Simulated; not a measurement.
## Nb started on a Sr site and Nb started on a Sr site, 6.27 Å apart on the ideal sites in rocksalt SrO, 64 atoms, charge 0

All numbers come from an electronic-structure code (PAW, plane waves, no spin–orbit coupling) at the single k point (¼, ¼, ¼) without its symmetry partners. The atoms were relaxed with PBEsol in a fixed cell; other functionals are single points on those atoms unless said otherwise. The valence top and gap of the host come from its small cell on a dense mesh, with the band extrema sought between the mesh points, lined up by the mean potential, PBEsol gap 3.20 eV, r²SCAN gap 3.79 eV.

Relaxed structure:

```xyz
64
Lattice="10.2455 0.0000 0.0000 0.0000 10.2455 0.0000 0.0000 0.0000 10.2455" Properties=species:S:1:pos:R:3 pbc="T T T"
O     2.5645    0.2258   10.2422
O     2.5888    0.0421    5.1223
O     2.5772    4.9270    0.0004
O     2.7552    5.1023    5.1221
O     7.6720    0.0326    0.0000
O     7.6462    0.0067    5.1230
O     7.6372    5.0901    0.0001
O     7.4573    5.1149    5.1257
O     0.2181    2.5715   10.2430
O     0.0364    2.5956    5.1221
O     0.0268    7.6786   10.2451
O     0.0012    7.6526    5.1226
O     4.9195    2.5837   10.2449
O     5.0964    2.7571    5.1216
O     5.0836    7.6436   10.2454
O     5.1079    7.4590    5.1255
O     0.0006    0.0075    2.5630
O     0.0008    0.0075    7.6828
O    10.2428    5.1180    2.5877
O    10.2454    5.1179    7.6569
O     5.1113    0.0031    2.5881
O     5.1106    0.0058    7.6576
O     5.1050    5.1120    2.7601
O     5.1101    5.1168    7.4635
O     2.5678    2.5744    2.3584
O     2.5630    2.5698    7.9008
O     2.5622    7.6828    2.5344
O     2.5622    7.6802    7.7101
O     7.6759    2.5681    2.5341
O     7.6738    2.5686    7.7105
O     7.6734    7.6792    2.5593
O     7.6731    7.6788    7.6853
Sr    0.0392    0.0449   10.2452
Sr    0.0027    0.0073    5.1220
Sr    0.0376    5.0845   10.2440
Sr    0.0106    5.1191    5.1234
Sr    5.0769    0.0453   10.2455
Sr    5.1110    0.0190    5.1221
Sr    5.0753    5.0809    0.0051
Sr    2.5971    2.6047    5.1200
Sr    2.5618    7.6679   10.2448
Sr    2.5967    7.6420    5.1230
Sr    7.6634    2.5672    0.0002
Sr    7.6362    2.6028    5.1222
Sr    7.6711    7.6788   10.2451
Sr    7.6339    7.6406    5.1233
Sr    2.5638    0.0446    2.5241
Sr    2.5643    0.0423    7.7197
Sr    2.5931    5.0868    2.5608
Sr    2.5944    5.0861    7.6842
Sr    7.6751    0.0049    2.5615
Sr    7.6738    0.0060    7.6832
Sr    7.6351    5.1160    2.5982
Sr    7.6369    5.1153    7.6486
Sr    0.0388    2.5713    2.5243
Sr    0.0367    2.5697    7.7199
Sr   10.2440    7.6806    2.5610
Sr   10.2435    7.6821    7.6837
Sr    5.0789    2.5998    2.5612
Sr    5.0783    2.6011    7.6834
Sr    5.1090    7.6414    2.5975
Sr    5.1096    7.6435    7.6484
Nb    5.0990    5.1040    5.1214
Nb    2.5741    2.5809   10.2451
```

Chemical potentials μ are those of reference phases of the elements at zero temperature by the same functional (the usual solids, diamond for C, grey Sn, and the molecules H2, N2, O2, F2, Cl2, Br2 and S8).

```
functional  E(defect) − E(host) − Σ nμ + q·E_VBM (eV)  monopole (eV)  alignment (eV)  formation energy at E_F = VBM (eV)         moment (μB)                        wall time, shared host
    PBEsol                                       7.95           0.00            0.00                                7.95  0.0 (absolute 5.6)  83 s on 12 threads of EPYC 7R43 (relaxation)
```

(1) Estimate the formation energy and moment that r²SCAN gives on these atoms.

r²SCAN one-electron levels near the gap (the ten most localised at most), from the host's valence top:

| level (eV) | spin | filling | atoms sharing it | element of the atom with most weight |
| --- | --- | --- | --- | --- |
| -0.26 | up | 1.00 | 17.9 | O |
| -0.26 | down | 1.00 | 17.9 | O |
| -0.23 | up | 1.00 | 18.6 | O |
| -0.23 | down | 1.00 | 18.6 | O |
| 3.07 | up | 1.00 | 2.7 | Nb |
| 3.08 | down | 1.00 | 2.7 | Nb |
| 3.09 | up | 1.00 | 2.8 | Nb |
| 3.09 | down | 1.00 | 2.8 | Nb |
| 3.10 | up | 1.00 | 2.8 | Nb |
| 3.10 | down | 1.00 | 2.8 | Nb |

All elements are taken at their own reference at once; growth conditions shift these energies, within the limits that competing phases set.

One k point and a cell of this size can leave errors of several tenths of an eV in such numbers.

Results:

(1) 7.37 eV at E_F = VBM, moment 0.0 (absolute 5.9) μB.
